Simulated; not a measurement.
The elements of this relaxed trial crystal are hidden behind letters.

```
lattice vectors (Å)
  -1.5147    4.9740    2.4956
   1.5147   -4.9740    2.4956
   1.5147    4.9740   -2.4956
fractional positions
X 0.6763 0.0118 0.6645
X 0.3473 0.0118 0.3355
Z 0.0077 0.0077 0.0000
Q 0.0652 0.2203 0.8449
Q 0.3754 0.2203 0.1551
Q 0.7781 0.2781 0.5000
```

The calculation used an electronic-structure code, DFT PBE, scalar-relativistic, plane waves, PAW. The final run on the 6-atom cell used 420 eV, a Γ-centred 12×12×12 mesh, 0.10 eV smearing and no spin polarisation.

```
Space group                                 : Imm2 (No. 44)
Conventional cell                           : a = 3.029 Å, b = 9.948 Å, c = 4.991 Å
Volume per atom                             : 12.53 Å³
Density                                     : 3.60 g/cm³
Energy over the elements                    : −0.31 eV/atom
Gap on the 12×12×12 mesh of the 6-atom cell : 0 eV (a metal)
```

Energies are uncorrected and count from the elements' standard states at the same level.

Problem. X is an s-block element of period 3, Z is a p-block element of period 4 and Q is a p-block element of period 2. Which elements are they?

Solution. X = Mg, Z = Ge, Q = N, so the formula is Mg2GeN3. Density times volume gives a mean mass of 3.60 × 12.53/1.6605 = 27.2 u per atom, and this set has 27.2 u. Mg has 4 N at 2.07–2.11 Å; around Ge lie 4 N at 1.87–1.90 Å; around N on a site of symmetry m lie 1 Ge at 1.87 Å and 3 Mg at 2.07–2.10 Å; 1 more site not described. Other sets within the hints have nearly the same mass, so mass alone doesn't settle it; this one was computed.

An odd number of electrons in the primitive cell allows no gap without spin; a larger cell or a magnetic state could open one. A later test with randomly moved atoms came back to the same energy, though modes that don't fit the test's cell weren't probed. Another cell of the same search, in Cmc2_1, lies 27 meV/atom lower, so this cell isn't the stable form at this level.

Time and hardware: 3 of the runs behind this (PBE cell relaxation; inputs of 6 to 12 atoms) took 31 s to 3.1 min of wall time each, on one thread of Intel Xeon 6975P-C (Granite Rapids). Launch command: `dft run input.yaml --threads 1 --pin off --max-ram 2560MiB --backend cpu --events-out ev --progress --plain --runs-dir out`. The hosts were shared, so the times are rough. The program was a development build.
